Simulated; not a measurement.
**Polymorphs of ZrWS3**

All numbers below come from an electronic-structure code, DFT PBE, scalar-relativistic, plane waves, PAW. Settings: cutoff 420 eV, Γ-centred meshes spaced at most about 0.3 Å⁻¹, and about 0.25 Å⁻¹ or finer for metals (2π included), Gaussian smearing. Spin is collinear in cells that carry moments; the others ran without spin or lost their moments.

The zero of energy is the elements' standard structures at the same level; no fitted shifts are applied.

All energies are static (0 K, no zero-point motion). The comparison covers the computed candidates alone. Spin–orbit coupling, which can matter for W, is left out. The reference form of S is held partly by dispersion forces, which this level lacks. Another magnetic order may lie lower.

Invented guesses were relaxed alike, and ends that match in structure, energy and magnetic state were merged. ΔE counts from the first row. Coordination counts S atoms around W and Zr (those within 1.25 times the shortest such distance or 1.15 times the sum of covalent radii; a plus sign parts nearer from farther groups; the shortest distance is added where it is long for a bond). The ends were matched against large subsets of the Crystallography Open Database and the Materials Project, so a missing match doesn't prove that a structure is unreported.

```tsv
#	reached from	type and space group	atoms	Å³/atom	coordination	ΔE (meV/atom)	gap on mesh (eV)	moments	in databases
1	random cell	P-6m2 (No. 187)	5	20.4	Zr 6, W 3+2	0	0.00	none	no match
2	YbRh3C type (Pm-3m)	cubic perovskite, Pm-3m (No. 221)	5	20.1	Zr 12, W 6	786	0.00	parallel, 1.1 μB	no match
3	random cell	Cmmm (No. 65)	5	24.4	Zr 2, W 4	1035	0.00	none	no match
4	Ca3GeO type (Pm-3m)	cubic perovskite, Pm-3m (No. 221)	5	23.8	Zr 6, W 12 from 3.5 Å	1244	0.00	parallel, 3.7 μB	no match
5	random cell	Cmmm (No. 65)	5	26.0	Zr 8 from 3.4 Å, W 4	1257	0.00	none	no match
```

The lowest: Space group P-6m2 (No. 187), hexagonal, a = 3.841 Å, c = 7.984 Å. Around Zr lie 6 S at 2.67 Å; around W lie 3 S at 2.22 Å and 2 S at 2.51 Å; around S on a site of symmetry 3m lie 1 W at 2.51 Å, 3 Zr at 2.67 Å and 1 S at 2.97 Å; around S on a site of symmetry -6m2 lie 3 W at 2.22 Å. Its energy over the elements is −0.75 eV/atom. A negative formation energy is needed for stability but isn't enough: competing phases decide. An observed structure of this formula, if there is one, may be missing.

```cif
data_structure
_symmetry_space_group_name_H-M 'P 1'
_symmetry_Int_Tables_number 1
_cell_length_a 3.8406
_cell_length_b 3.8406
_cell_length_c 7.9836
_cell_angle_alpha 90.000
_cell_angle_beta 90.000
_cell_angle_gamma 120.000
_cell_volume 101.98
loop_
_atom_site_label
_atom_site_type_symbol
_atom_site_fract_x
_atom_site_fract_y
_atom_site_fract_z
_atom_site_occupancy
Zr1 Zr 0.00000 0.00000 0.50000 1
W1 W 0.66667 0.33333 0.00000 1
S1 S 0.66667 0.33333 0.31404 1
S2 S 0.66667 0.33333 0.68596 1
S3 S 0.00000 0.00000 0.00000 1
```

The second: Space group Pm-3m (No. 221), cubic, a = 4.652 Å. Zr is surrounded by 12 S at 3.29 Å; W has 6 S at 2.33 Å; around S lie 2 W at 2.33 Å, 4 Zr at 3.29 Å and 8 S at 3.29 Å. Counting S atoms around W and Zr, the first has Zr 6, W 3+2 and the second has Zr 12, W 6. Cells relaxed within their symmetry can be saddle points.

Space group Pm-3m (No. 221). a = 4.652 Å, b = 4.652 Å, c = 4.652 Å, α = 90.00°, β = 90.00°, γ = 90.00°
```csv
atom,site,symmetry,x,y,z
Zr,1a,m-3m,0.0000,0.0000,0.0000
W,1b,m-3m,0.5000,0.5000,0.5000
S,3c,4/mm.m,0.0000,0.5000,0.5000
```

Some candidate types were left out of the draw beforehand, so a known form may be missing.
